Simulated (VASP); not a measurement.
The system is GaF.

```
CELL_PARAMETERS angstrom
0.00000 2.57696 2.57696
2.57696 0.00000 2.57696
2.57696 2.57696 0.00000
ATOMIC_POSITIONS crystal
Ga 0.25000 0.25000 0.25000
F 0.00000 0.00000 0.00000
```

The cell was built by a generator and needn't be a form met in nature.

Program: VASP 6.6.1. Alike in all runs: task band structure; cell as given; cutoff (eV) 520; smearing fermi-dirac 0.05 eV.

Q: Order these runs on this cell by their pressure, lowest first.
A. level LDA; potentials or basis VASP PAW LDA potentials, release 64 (Ga_d, F); spin off; k mesh 9 × 9 × 9
B. level PBE; potentials or basis VASP PAW PBE potentials, release 64 (Ga_d, F); spin SOC, no magnetisation; k mesh 7 × 7 × 7
C. level PBEsol; potentials or basis VASP PAW PBE potentials, release 64 (Ga_d, F); spin off; k mesh 9 × 9 × 9

A: A (8.4 GPa), C (10.8 GPa), B (14.5 GPa).

Caveats: the PAW data sets were made with another functional, which shifts forces and pressure a little (some runs).

Wall-clock times with 2 atoms in the input: LDA band structure, 20 s; PBEsol band structure, 33 s; PBE band structure with spin-orbit coupling, 2.6 min. They ran on one MPI rank of Intel Xeon 6975P-C (Granite Rapids). This isn't a like-for-like benchmark. The hosts were shared, so the times are rough.
